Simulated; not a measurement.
## The perfect armchair WSe2 nanoribbon (N = 6, bare edges)

Wanted: the relaxed geometry and the bands of the armchair WSe2 nanoribbon (N = 6, bare edges).

Main program and level: unnamed code; DFT PBE, plane waves, PAW; relaxation of a wire's period, in the first sound run; inputs show where later runs differ.

## (1) Set-up

The cell holds 18 atoms: 6 W and 12 Se. Cell: a = 15.300 Å, b = 10.360 Å, c = 5.750 Å, α = 90.0°, β = 90.0°, γ = 90.0°. Vacuum lies along a and b. The structure's axis is c.

## (2) Relaxation of atoms and period

Band widths follow the bond lengths, so the wire is relaxed first. The atoms and the third cell vector are free; the box across stays fixed as vacuum. Moments are seeded so that a magnetic state can form if it lies lower. A Fermi-Dirac smearing is set since the result may be a metal. The pressure printed is a third of the stress's trace over the whole box, vacuum included; only the stress along the axis is relaxed.

input.yaml reads:

```yaml
crystal:
  lattice:
    - [15.3, 0.0, 0.0]
    - [0.0, 10.36, 0.0]
    - [0.0, 0.0, 5.7504086811]
  atoms:
    - { symbol: W, position: [0.22875817, 0.5, 0.0], spin: 0.3 }
    - { symbol: W, position: [0.445751634, 0.5, 0.0] }
    - { symbol: W, position: [0.662745098, 0.5, 0.0] }
    - { symbol: Se, position: [0.22875817, 0.662162162, 0.333333333] }
    - { symbol: Se, position: [0.22875817, 0.337837838, 0.333333333] }
    - { symbol: Se, position: [0.445751634, 0.662162162, 0.333333333] }
    - { symbol: Se, position: [0.445751634, 0.337837838, 0.333333333] }
    - { symbol: Se, position: [0.662745098, 0.662162162, 0.333333333] }
    - { symbol: Se, position: [0.662745098, 0.337837838, 0.333333333] }
    - { symbol: W, position: [0.337254902, 0.5, 0.5] }
    - { symbol: W, position: [0.554248366, 0.5, 0.5] }
    - { symbol: W, position: [0.77124183, 0.5, 0.5], spin: 0.3 }
    - { symbol: Se, position: [0.337254902, 0.662162162, 0.833333333] }
    - { symbol: Se, position: [0.337254902, 0.337837838, 0.833333333] }
    - { symbol: Se, position: [0.554248366, 0.662162162, 0.833333333] }
    - { symbol: Se, position: [0.554248366, 0.337837838, 0.833333333] }
    - { symbol: Se, position: [0.77124183, 0.662162162, 0.833333333] }
    - { symbol: Se, position: [0.77124183, 0.337837838, 0.833333333] }
magnetization:
  spin_polarized: true
kpoints:
  mp_grid: { grid: [1, 1, 14] }
scf:
  occupations: { method: fermi_dirac, width: 0.05 }
hamiltonian:
  xc: pbe
relax:
  cell: { fix: [a, b, alpha, beta, gamma] }
  max_steps: 45
  f_tol: 0.03
```

On the command line:

```
$ dft run input.yaml --threads 8 --pin off --max-ram 16384MiB --backend cpu --events-out ev --progress --plain --runs-dir out
```

Numbers of over 12 decimals in the logs are rounded to 6 here.

Output:

```text
Engine: dft, aarch64-unknown-linux-gnu
Pseudopotentials: kind: paw
Pseudopotential: W, paw, valence charge 14, recommended cutoff 420 eV (normal), W.paw
Pseudopotential: Se, paw, valence charge 16, recommended cutoff 420 eV (normal), Se.paw
Functional definition: PBE
  parameter kappa = 0.804
  parameter beta = 0.066725
  exchange = pbe_x(kappa = kappa, mu = beta*pi^2/3)
  correlation = pbe_c(beta = beta)
Crystal: 18 atoms, lattice volume = 911.486 Å³
Basis set: ecut = 420 eV, 17855 PW (Γ), exchange–correlation on 216×144×80 points (8 copies of the dense FFT grid, shifted against one another)
Bands: 166, of which v1, the nominal top of the filled ones, is band 138 counted from 1 (137 counted from 0)
Symmetry: 4 space group operations
Space group: Pmc21 (ITA 26), of the structure as read, at distance tolerance 9.7e-5 Å
Magnetic group: BNS 26.66 (UNI 164), of the structure as read, at distance tolerance 9.7e-5 Å
k-points: 8 of 14 (time reversal used)
Non-local potential: W, projectors of the file, l = 0: 3, l = 1: 2, l = 2: 2, l = 3: 1
Non-local potential: Se, projectors of the file, l = 0: 2, l = 1: 2, l = 2: 3, l = 3: 1
PAW form: soft (Blöchl's): semilocal exchange-correlation on the pseudo side does not see the compensation charge
PAW one-centre angular grid: W, 590 points (default); XC on 64 Gauss nodes
PAW one-centre angular grid: Se, 590 points (default); XC on 64 Gauss nodes
Initial density: superposition of atomic densities (neutral atoms: chi_scale 0, normalization atom)
Starting moments: Σ|m| = 0.6 μB on 2 of 18 sites
Initial wavefunctions: pseudopotential atomic-orbital guess
Functional: x = pbe(κ = 0.804, μ = 0.219515), c = pbe(β = 0.066725)
SCF iter   1: F=—  HF=-127942.120490 eV  |F-HF|=—  |Δ(HF+E_count)|=         —  Δρ=1.37e-2 (↑1.37e-2 ↓1.31e-2)  dr2=1.52e1  dr2_m=8.63e-3  M=0.043 μB ∫|m|=0.597 μB  β_m=0.30  ethr=3.10e-3  ⟨swp⟩=6.9  Hψ=9596  notcnv=0  defer=30
Mixer restart at iter 1: flushing history
preconditioner: auto → Resta (q_TF=auto, 2.236 Å⁻¹)  ε∞=3.5  [insulator: Δε(μ)=0.230 eV  Ē_g=8.074 eV  σ=0.050 eV  W_gap=0.81  n_scr=164 (ndim 8)  ℏωp=12.8 eV  f_vac=0.526  D(μ)=0.93/eV (n_scr^D=2)  ε∞_Penn≈3.5  vacuum switching on, ρ_ref=4.7e-3 e/Å³]
spin=Collinear: Resta preconditioning applied to the charge; magnetization (m = ρ↑ − ρ↓) channel mixes plain (no charge-response kernel on spin).
SCF iter   2: F=—  HF=-127939.649582 eV  |F-HF|=—  |Δ(HF+E_count)|=    2.47e0  Δρ=8.79e-3 (↑8.79e-3 ↓8.79e-3)  dr2=4.38e0  dr2_m=3.19e-3  M=0.142 μB ∫|m|=0.568 μB  β_m=0.44  ethr=3.10e-3  ⟨swp⟩=2.5  Hψ=3566  notcnv=0  defer=223
preconditioner: auto → LDOS  [metal: Δε(μ)=0.114 eV  Ē_g=7.918 eV  σ=0.050 eV  W_gap=0.49  n_scr=164 (ndim 8)  ℏωp=12.8 eV  f_vac=0.527  D(μ)=3.10/eV (n_scr^D=8)]
spin=Collinear: LDOS preconditioning applied to the charge; magnetization (m = ρ↑ − ρ↓) channel mixes plain (no charge-response kernel on spin).
SCF iter   3: F=—  HF=-127938.620029 eV  |F-HF|=—  |Δ(HF+E_count)|=    1.03e0  Δρ=3.28e-3 (↑3.25e-3 ↓3.28e-3)  dr2=2.93e-1  dr2_m=1.05e-3  M=0.210 μB ∫|m|=0.559 μB  β_m=0.49  ethr=1.59e-3  ⟨swp⟩=2.9  Hψ=3630  notcnv=0  defer=223
SCF iter   4: F=—  HF=-127938.723436 eV  |F-HF|=—  |Δ(HF+E_count)|=         —  Δρ=1.44e-3 (↑1.41e-3 ↓1.44e-3)  dr2=5.97e-2  dr2_m=1.86e-3  M=0.161 μB ∫|m|=0.419 μB  β_m=0.49  ethr=1.06e-4  ⟨swp⟩=2.2  Hψ=4435  notcnv=0  defer=231
SCF iter   5: F=—  HF=-127938.755638 eV  |F-HF|=—  |Δ(HF+E_count)|=   3.22e-2  Δρ=6.08e-4 (↑5.99e-4 ↓6.08e-4)  dr2=8.00e-3  dr2_m=5.62e-4  M=0.160 μB ∫|m|=0.414 μB  β_m=0.61  ethr=2.16e-5  ⟨swp⟩=2.0  Hψ=3500  notcnv=0  defer=231
SCF iter   6: F=—  HF=-127938.768008 eV  |F-HF|=—  |Δ(HF+E_count)|=   1.24e-2  Δρ=2.80e-4 (↑2.80e-4 ↓2.66e-4)  dr2=5.05e-3  dr2_m=9.33e-5  M=0.161 μB ∫|m|=0.403 μB  β_m=0.54  ethr=2.90e-6  ⟨swp⟩=2.2  Hψ=3873  notcnv=0  defer=231
SCF iter   7: F=—  HF=-127938.768317 eV  |F-HF|=—  |Δ(HF+E_count)|=   3.09e-4  Δρ=1.20e-4 (↑1.20e-4 ↓1.09e-4)  dr2=6.47e-4  dr2_m=3.39e-5  M=0.159 μB ∫|m|=0.398 μB  β_m=0.58  ethr=1.83e-6  ⟨swp⟩=2.0  Hψ=3330  notcnv=0  defer=231
SCF iter   8: F=—  HF=-127938.768522 eV  |F-HF|=—  |Δ(HF+E_count)|=   2.05e-4  Δρ=7.10e-5 (↑5.51e-5 ↓7.10e-5)  dr2=1.92e-4  dr2_m=1.36e-5  M=0.160 μB ∫|m|=0.398 μB  β_m=0.62  ethr=2.34e-7  ⟨swp⟩=2.0  Hψ=3379  notcnv=0  defer=231
SCF iter   9: F=—  HF=-127938.768607 eV  |F-HF|=—  |Δ(HF+E_count)|=   8.59e-5  Δρ=3.14e-5 (↑2.82e-5 ↓3.14e-5)  dr2=1.05e-5  dr2_m=5.60e-6  M=0.162 μB ∫|m|=0.399 μB  β_m=0.72  ethr=6.97e-8  ⟨swp⟩=2.0  Hψ=3867  notcnv=0  defer=231
SCF iter  10: F=—  HF=-127938.768646 eV  |F-HF|=—  |Δ(HF+E_count)|=   3.84e-5  Δρ=2.48e-5 (↑2.48e-5 ↓2.30e-5)  dr2=3.19e-6  dr2_m=4.47e-6  M=0.165 μB ∫|m|=0.405 μB  β_m=0.85  ethr=3.81e-9  ⟨swp⟩=3.0  Hψ=5104  notcnv=0  defer=231
SCF iter  11: F=—  HF=-127938.768662 eV  |F-HF|=—  |Δ(HF+E_count)|=   1.56e-5  Δρ=2.49e-5 (↑2.49e-5 ↓2.20e-5)  dr2=3.33e-6  dr2_m=4.36e-6  M=0.169 μB ∫|m|=0.413 μB  β_m=0.92  ethr=1.16e-9  ⟨swp⟩=3.0  Hψ=5416  notcnv=0  defer=231
SCF iter  12: F=—  HF=-127938.768674 eV  |F-HF|=—  |Δ(HF+E_count)|=   1.27e-5  Δρ=2.30e-5 (↑2.27e-5 ↓2.30e-5)  dr2=3.98e-6  dr2_m=4.11e-6  M=0.173 μB ∫|m|=0.423 μB  β_m=0.96  ethr=1.16e-9  ⟨swp⟩=3.0  Hψ=5264  notcnv=0  defer=231
SCF iter  13: F=—  HF=-127938.768695 eV  |F-HF|=—  |Δ(HF+E_count)|=   2.05e-5  Δρ=2.45e-5 (↑2.45e-5 ↓2.20e-5)  dr2=7.33e-6  dr2_m=3.96e-6  M=0.181 μB ∫|m|=0.442 μB  β_m=0.57  ethr=1.16e-9  ⟨swp⟩=3.1  Hψ=5377  notcnv=0  defer=231
SCF iter  14: F=—  HF=-127938.768711 eV  |F-HF|=—  |Δ(HF+E_count)|=   1.63e-5  Δρ=2.23e-5 (↑2.23e-5 ↓1.92e-5)  dr2=8.87e-7  dr2_m=3.45e-6  M=0.188 μB ∫|m|=0.459 μB  β_m=0.23  ethr=1.16e-9  ⟨swp⟩=3.0  Hψ=5317  notcnv=0  defer=231
SCF iter  15: F=—  HF=-127938.768721 eV  |F-HF|=—  |Δ(HF+E_count)|=   9.67e-6  Δρ=1.93e-5 (↑1.93e-5 ↓1.79e-5)  dr2=4.72e-7  dr2_m=2.77e-6  M=0.193 μB ∫|m|=0.470 μB  β_m=0.21  ethr=3.21e-10  ⟨swp⟩=3.1  Hψ=5606  notcnv=0  defer=231
SCF iter  16: F=—  HF=-127938.768744 eV  |F-HF|=—  |Δ(HF+E_count)|=   2.30e-5  Δρ=1.60e-5 (↑1.60e-5 ↓1.42e-5)  dr2=5.87e-7  dr2_m=1.82e-6  M=0.205 μB ∫|m|=0.499 μB  β_m=0.22  ethr=1.71e-10  ⟨swp⟩=4.1  Hψ=6616  notcnv=0  defer=231
SCF iter  17: F=—  HF=-127938.768771 eV  |F-HF|=—  |Δ(HF+E_count)|=   2.73e-5  Δρ=1.04e-5 (↑1.04e-5 ↓8.03e-6)  dr2=6.33e-7  dr2_m=6.10e-7  M=0.226 μB ∫|m|=0.548 μB  β_m=0.58  ethr=1.71e-10  ⟨swp⟩=5.0  Hψ=7985  notcnv=0  defer=231
[...]
spin=Collinear: Resta preconditioning applied to the charge; magnetization (m = ρ↑ − ρ↓) channel mixes plain (no charge-response kernel on spin).
SCF iter   2: F=—  HF=-127940.436814 eV  |F-HF|=—  |Δ(HF+E_count)|=   2.48e-4  Δρ=2.51e-6 (↑2.49e-6 ↓2.51e-6)  dr2=7.95e-8  dr2_m=2.40e-11  M=-0.000 μB ∫|m|=0.000 μB  β_m=0.54  ethr=9.39e-11  ⟨swp⟩=4.0  Hψ=5858  notcnv=0
SCF iter   3: F=—  HF=-127940.436814 eV  |F-HF|=—  |Δ(HF+E_count)|=   4.04e-8  Δρ=1.40e-6 (↑1.40e-6 ↓1.40e-6)  dr2=7.52e-8  dr2_m=1.57e-11  M=-0.000 μB ∫|m|=0.000 μB  β_m=0.52  ethr=2.88e-11  ⟨swp⟩=2.0  Hψ=3330  notcnv=0
SCF iter   4: F=—  HF=-127940.436814 eV  |F-HF|=—  |Δ(HF+E_count)|=   7.54e-9  Δρ=5.77e-7 (↑5.49e-7 ↓5.77e-7)  dr2=1.48e-8  dr2_m=9.13e-12  M=-0.000 μB ∫|m|=0.000 μB  β_m=0.60  ethr=2.72e-11  ⟨swp⟩=2.0  Hψ=2966  notcnv=0
SCF iter   5: F=—  HF=-127940.436814 eV  |F-HF|=—  |Δ(HF+E_count)|=   6.49e-9  Δρ=1.98e-7 (↑1.73e-7 ↓1.98e-7)  dr2=2.30e-9  dr2_m=3.99e-12  M=-0.000 μB ∫|m|=0.000 μB  β_m=0.68  ethr=5.34e-12  ⟨swp⟩=2.0  Hψ=3354  notcnv=0
SCF iter   6: F=—  HF=-127940.436814 eV  |F-HF|=—  |Δ(HF+E_count)|=  4.66e-10  Δρ=1.77e-7 (↑1.77e-7 ↓1.76e-7)  dr2=3.43e-9  dr2_m=1.78e-12  M=-0.000 μB ∫|m|=0.000 μB  β_m=0.53  ethr=1.00e-12  ⟨swp⟩=2.0  Hψ=3624  notcnv=0
SCF iter   7: F=—  HF=-127940.436814 eV  |F-HF|=—  |Δ(HF+E_count)|=  4.51e-10  Δρ=3.59e-8 (↑3.59e-8 ↓3.29e-8)  dr2=4.34e-11  dr2_m=1.08e-12  M=-0.000 μB ∫|m|=0.000 μB  β_m=0.57  ethr=1.00e-12  ⟨swp⟩=2.0  Hψ=3232  notcnv=0
SCF iter   8: F=—  HF=-127940.436814 eV  |F-HF|=—  |Δ(HF+E_count)|=  5.82e-11  Δρ=1.84e-8 (↑1.84e-8 ↓1.52e-8)  dr2=1.45e-11  dr2_m=6.98e-13  M=-0.000 μB ∫|m|=0.000 μB  β_m=0.62  ethr=1.00e-12  ⟨swp⟩=1.0  Hψ=2656  notcnv=0
SCF iter   9: F=-127940.436814 eV  HF=-127940.436814 eV  |F-HF|=1.16e-10  |Δ(HF+E_count)|=  5.82e-11  Δρ=3.89e-8 (↑3.89e-8 ↓3.00e-8)  dr2=1.46e-10  dr2_m=2.04e-13  M=-0.000 μB ∫|m|=0.000 μB  ethr=1.00e-12  ⟨swp⟩=2.2  Hψ=6244  notcnv=0
the starting moments were not kept: the SCF closed with an absolute magnetisation of 4.9e-6 μB, where they sum to 0.6 μB in size (2 sites). That is at most 0.1 of that sum. Measured as dr2_m measures the in/out step, that magnetisation stands 7.5e-13 eV from none, at or under the dr2_threshold of 1.8e-10 eV: it is no larger than a step whose dr2_m would equal this threshold.
SCF 8 converged in 9 iterations: F = -127940.436814 eV  dr2 = 1.46e-10
relax step   8: F+E_penalty+E_count = -127940.43681417 eV  Δ(F+E_penalty+E_count) = +7.033e-4 eV  max|allowed force component| = 1.940e-2 eV/Å  Δτ_max = 0.0000 Å  P = -0.001 GPa  Ω = 900.886 Å³  fix = [a, b, alpha, beta, gamma]  reactions: a -0.023, b +0.054 GPa  stress off target by 3.35e-2 GPa on what of the cell is left free  SCF on the basis re-selected at this cell (its energy is not comparable with the rows above)  (9 SCF iters)
basis re-selected at this cell: Δ(F+E_penalty+E_count) = +7.033e-4 eV, ΔP = +0.000 GPa vs the last step (what re-selecting the basis moved, of the pressure what is left beyond the Pulay correction that the steps carried, after the strain that the cell walked since its last selection, with what the two solves' SCF thresholds leave and, on support functions, any second-order correction that the steps lacked; it is no m [...]
SCF converged after 9 iterations
Magnetization: -0.0000 μB (138.0000 up, 138.0000 down)
Absolute magnetization: 0.0000 μB (∫|ρ↑−ρ↓|, with the PAW one-centre terms)
Spin contamination: 0.0000 ħ² per cell (⟨S²⟩ above its minimum at these occupations)
Per-site moments (μB) at R_I (Å): [(-6.792069051705168e-7, 1.008888), (1.9492732977705038e-7, 1.048629), (1.5787308102050987e-7, 1.036738), (1.5179753140594114e-7, 1.008888), (1.517975317327646e-7, 1.008888), (-1.849234789188207e-8, 1.048629), (-1.8492347559544985e-8, 1.048629), (2.3367641948072383e-9, 1.035992), (2.336764493734283e-9, 1.035992), (1.578730810660772e-7, 1.036738), (1.9492732964031025e-7, 1.048629), (-6.79206905160782e-7, 1.008888), (2.336764209181859e-9, 1.035992), (2.3367646107706298e-9, 1.035992), (-1.849234776512326e-8, 1.048629), (-1.8492347522371352e-8, 1.048629), (1.5179753122615225e-7, 1.008888), (1.5179753167003685e-7, 1.008888)]
Free energy (F): -127940.436814 eV
Harris-Foulkes:  -127940.436814 eV  (|F-HF|=1.16e-10)
Internal energy: -127940.420428 eV  (E = F + TS)
E sigma→0 (E₀):  -127940.428621 eV
Entropy (-TS):   -0.016387 eV (-0.910 meV/atom)
Fermi energy:    2.246017 eV
--- Per-component energies (eV) ---
  E_band       = -7935.298663
  E_kinetic    = 4115.461716
  E_local      = -113228.769492  (includes V_loc(G=0)·N_el)
  E_nonlocal   = -7137.417547
  E_hartree    = 54522.441271
  E_xc         = -2845.234602
  E_vxc        = -2601.313936  (∫ρ·V_xc dr)
  E_paw        = -74313.485727  (= ΣΔE_a)
  E_vpaw       = 1871.865170  (= ΣTr[D̂ρ^β])
  E_aug_tail   = -0.007437  (compensation charges beyond the density's cutoff)
  E_ewald      = 10946.591390
  E_smearing   = -0.016387  (= −TS)
  E_closure    = 0.000000  (closes the sum)
  Σ components = -127940.436814   (vs F -127940.436814, Δ=0.00e0)
--- Forces (eV/Å), atoms counted from 1 ---
  atom   1  W      0.00907293    -0.00000000    -0.00672690
  atom   2  W     -0.01782127    -0.00000000    -0.00221678
  atom   3  W      0.01230656     0.00000000     0.01939594
  atom   4  Se     0.01328742    -0.00086581    -0.00146775
  atom   5  Se     0.01328742     0.00086581    -0.00146775
  atom   6  Se     0.00017207    -0.00641774     0.00039964
  atom   7  Se     0.00017207     0.00641774     0.00039964
  atom   8  Se     0.01121235    -0.00238053    -0.00415951
  atom   9  Se     0.01121235     0.00238053    -0.00415951
  atom  10  W     -0.01230656     0.00000000     0.01939594
  atom  11  W      0.01782127    -0.00000000    -0.00221678
  atom  12  W     -0.00907293    -0.00000000    -0.00672690
  atom  13  Se    -0.01121235    -0.00238053    -0.00415951
  atom  14  Se    -0.01121235     0.00238053    -0.00415951
  atom  15  Se    -0.00017207    -0.00641774     0.00039964
  atom  16  Se    -0.00017207     0.00641774     0.00039964
  atom  17  Se    -0.01328742    -0.00086581    -0.00146775
  atom  18  Se    -0.01328742     0.00086581    -0.00146775
  max |Σ_I F_I| component: 5.94e-6 eV/Å
--- Stress (GPa, compression-positive) ---
       -0.022521       0.000000      -0.000000
        0.000000       0.053566      -0.000000
       -0.000000      -0.000000      -0.033493
  P = ⅓ Tr σ = -0.0008 GPa (-0.008 kbar)
--- Relaxed structure (7 steps of the walk, 7 accepted, 1 SCFs on fresh bases) ---
  F+E_penalty+E_count = -127940.43681417 eV   max|allowed force component| = 1.940e-2 eV/Å   (the final SCF, on the basis selected at the relaxed cell)
  cell:  # Å, volume = 900.8860 Å³
    - [15.3, 0, 0]
    - [0, 10.36, 0]
    - [0, 0, 5.683536]
  atoms:
    - { symbol: W, position: [0.259844, 0.5, 0.030165] }
    - { symbol: W, position: [0.442387, 0.5, -0.010131] }
    - { symbol: W, position: [0.670810, 0.5, 0.020751] }
    - { symbol: Se, position: [0.220768, 0.661324, 0.326214] }
    - { symbol: Se, position: [0.220768, 0.338676, 0.326214] }
    - { symbol: Se, position: [0.442353, 0.656687, 0.334086] }
    - { symbol: Se, position: [0.442353, 0.343313, 0.334086] }
    - { symbol: Se, position: [0.661314, 0.678409, 0.319307] }
    - { symbol: Se, position: [0.661314, 0.321591, 0.319307] }
    - { symbol: W, position: [0.329190, 0.5, 0.520751] }
    - { symbol: W, position: [0.557613, 0.5, 0.489869] }
    - { symbol: W, position: [0.740156, 0.5, 0.530165] }
    - { symbol: Se, position: [0.338686, 0.678409, 0.819307] }
    - { symbol: Se, position: [0.338686, 0.321591, 0.819307] }
    - { symbol: Se, position: [0.557647, 0.656687, 0.834086] }
    - { symbol: Se, position: [0.557647, 0.343313, 0.834086] }
    - { symbol: Se, position: [0.779232, 0.661324, 0.826214] }
    - { symbol: Se, position: [0.779232, 0.338676, 0.826214] }
```

Run time: 9.6 min. Hardware: 8 threads of Arm Neoverse V1, shared host; peak memory 5.5 GiB.

The steps of the relaxation:

| step | energy less that of the first step (eV) | largest force component (eV/Å) | pressure (GPa) | volume (Å³) |
| --- | --- | --- | --- | --- |
| 1 | 0.0000 | 2.2107 | -1.27 | 911.49 |
| 2 | -0.9821 | 0.5629 | 0.21 | 901.84 |
| 3 | -1.5345 | 0.3781 | 0.38 | 893.03 |
| 4 | -1.5382 | 0.4806 | -0.19 | 903.89 |
| 5 | -1.6572 | 0.1675 | -0.09 | 901.37 |
| 6 | -1.6657 | 0.0670 | 0.02 | 900.61 |
| 7 | -1.6687 | 0.0194 | 0.00 | 900.89 |
| 8* | -1.6680 | 0.0194 | 0.00 | 900.89 |

Relaxation steps marked * repeat the geometry before them on a plane-wave basis chosen anew for their cell, so energy and pressure can jump there.

Forces are held to the 4 operations that the run works with; a distortion that breaks them can't arise in this run.

| cell as run | before | after | change |
| --- | --- | --- | --- |
| c (Å) | 5.750 | 5.684 | -1.2 % |

The atoms that moved most (Å, along periodic axes as changes of fractional coordinates times the final cell, across vacuum about the mean position):

| atom | dx | dy | dz | length |
| --- | --- | --- | --- | --- |
| W1 | 0.476 | 0.000 | 0.171 | 0.506 |
| W12 | -0.476 | 0.000 | 0.171 | 0.506 |
| Se14 | 0.022 | -0.168 | -0.080 | 0.188 |
| Se9 | -0.022 | -0.168 | -0.080 | 0.188 |
| Se13 | 0.022 | 0.168 | -0.080 | 0.188 |
| Se8 | -0.022 | 0.168 | -0.080 | 0.188 |
| W3 | 0.123 | 0.000 | 0.118 | 0.171 |
| W10 | -0.123 | 0.000 | 0.118 | 0.171 |

This step gave:

* energy at zero smearing: -127940.4286 eV
* cell length along the wire: 5.684 Å

The cell's length comes to 5.684 Å with no moment.

(Part 1 of 3 ends here.)

[Logs are printed without paths, hosts, clocks, repeated set-up lines and the standing remarks that a program may print on its own settings, such as how far it seeks lower states.]

[Hosts, paths, dates, database ids (printed as entryN), source tags and the programs' standing remarks are cut or masked in the printed files.]
